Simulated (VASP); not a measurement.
Here is a VASP 6.6.1 calculation.

The input INCAR:

```
SYSTEM = SnTe
PREC = Accurate
ENCUT = 500
EDIFF = 1E-6
ISMEAR = 0
SIGMA = 0.01
LREAL = .False.
LASPH = .True.
NELM = 120
ALGO = Normal
ISIF = 2
LWAVE = .False.
LCHARG = .False.
GGA = PS
IVDW = 12
NBANDS = 17
GGA_COMPAT = .False.
```

Contents of KPOINTS:

```
regular mesh
0
Gamma
  10 10 10
  0 0 0
```

The input POSCAR:

```
SnTe
1.0
    0.0000000000      3.1040920647      3.1040920647
    3.1040920647      0.0000000000      3.1040920647
    3.1040920647      3.1040920647      0.0000000000
Sn Te
1 1
Direct
    0.0000000000      0.0000000000      0.0000000000
    0.5000000000      0.5000000000      0.5000000000
```

Potentials or basis: VASP PAW PBE potentials, release 64 (Sn_d, Te).

Command:

```console
$ cat potpaw_PBE.64/Sn_d/POTCAR potpaw_PBE.64/Te/POTCAR > POTCAR
$ mpirun -np 1 vasp_std > vasp.out
```

Predict the band gap on the k mesh.

0.28 eV.

Estimate the dispersion energy per atom.

-0.406 eV.

Predict the pressure.

-0.2 GPa.

Caveat: three body term missing; semilocal functionals underestimate gaps, and a narrow one can read as zero; the PAW data sets were made with another functional, which shifts forces and pressure a little; spin-orbit coupling is left out, which moves the levels of the heavy elements.

**Measured values to compare with.**

From a printed reference work, textbook, for a bulk crystal of SnTe at 300 K: band gap 0.18 eV (direct).

A measured gap of SnTe is 0.18 eV (direct; 300 K; a printed reference work, textbook); the calculated 0.28 eV misses it by +0.10 eV. Spin-orbit coupling on Sn, Te is left out. The value is that of PBEsol+D3(BJ) on a finite k mesh, which can miss the band edges, without temperature or zero-point motion.

Cost: the PBEsol+D3(BJ) single point behind this (2 atoms in its input) took 25 s of wall time on one MPI rank of Intel Xeon (Emerald Rapids). The host was shared, so the time is rough.
